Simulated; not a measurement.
**Ru, simple cubic: geometry optimisation**

Level of theory: DFT, BLYP, plane waves (420 eV) with PAW, scalar-relativistic. The PAW files were generated under PBE, with cores re-solved for the functional.

k-point mesh 13×13×13, Fermi-Dirac smearing 0.1 eV, no spin polarisation. Cell and atoms relax.

Starting structure:

```cif
data_structure
_symmetry_space_group_name_H-M 'P 1'
_symmetry_Int_Tables_number 1
_cell_length_a 2.4463
_cell_length_b 2.4463
_cell_length_c 2.4463
_cell_angle_alpha 90.000
_cell_angle_beta 90.000
_cell_angle_gamma 90.000
_cell_volume 14.64
loop_
_atom_site_label
_atom_site_type_symbol
_atom_site_fract_x
_atom_site_fract_y
_atom_site_fract_z
_atom_site_occupancy
Ru1 Ru 0.00000 0.00000 0.00000 1
```

**Question.** What cell does the relaxation end in?

**Answer.** Pm-3m with a = 2.554 Å; 16.66 Å³ per atom against 14.64 at the start (13.8 %).

**Question.** How much energy does the relaxation gain?

**Answer.** 185.4 meV per atom.

Path of the relaxation (the plane waves are chosen anew near the end, which can shift the energy a little):

```csv
step,E − E(final) (meV/atom),V (Å³/atom),P (GPa),max force (eV/Å)
0,185.36,14.639,33.30,0.000
1,3.09,16.886,-2.67,0.000
2,1.11,16.696,-0.57,0.000
3,1.01,16.647,-0.01,0.000
4,0.01,16.647,0.14,0.000
5,0.01,16.659,0.00,0.000
6,0.00,16.659,0.00,0.000
```

Cost: the BLYP relaxation behind this took 3.2 s of wall time on 2 threads (processor not recorded). The program was a development build.
